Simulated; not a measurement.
A crystal relaxed with r2SCAN has space group Pm (No. 6) and a = 5.038 Å, b = 3.125 Å, c = 5.410 Å, β = 90.0°.

```tsv
atom	site	x	y	z
Xx	1a	0.0031	0.0000	0.3316
Xx	1b	0.0027	0.5000	0.8349
Xx	1b	0.5023	0.5000	0.1673
Ga	1a	0.5015	0.0000	0.6662
N	1a	0.6255	0.0000	0.3259
N	1b	0.6275	0.5000	0.8407
N	1b	0.1247	0.5000	0.1671
N	1a	0.1127	0.0000	0.6663
```

r2SCAN gives a direct gap of 4.15 eV at Γ. HSE06 gives a direct gap of 4.93 eV at Γ. Meshes: r2SCAN 6×8×6, HSE06 4×6×4. r2SCAN's ε∞ is 4.6, 4.4 and 4.4 along x, y and z.

Question: Which element is Xx?
A. In
B. Al
C. Tl
D. B

Answer: B. Xx is Al: an ordered 8-atom cell of Al3GaN4 on the wurtzite lattice (Pm). Around Al lie 4 N at 1.89–1.90 Å; around Al lie 4 N at 1.88–1.90 Å; around Ga lie 4 N at 1.93–1.96 Å; around N lie 3 Al at 1.89–1.90 Å and 1 Ga at 1.94 Å; around N lie 2 Al at 1.88–1.89 Å and 2 Ga at 1.93 Å; around N lie 4 Al at 1.90 Å; around N lie 3 Al at 1.89 Å and 1 Ga at 1.96 Å.

Simulation only: spin-unpolarised, and no claim that this is the phase found in nature.

The meshes of the hybrids are coarse, so their gaps aren't converged to the digits shown.

Cost: 7 timed runs behind this (inputs of 8 atoms) took 8.6 s to 2.1 min of wall time each (median 31 s), on 4 threads of Arm Neoverse V2. For example: r2SCAN single point, 14 s; r2SCAN relaxation, 23 s; HSE06 single point, 94 s. This isn't a like-for-like benchmark. The hosts were shared, so the times are rough. The program was a development build.
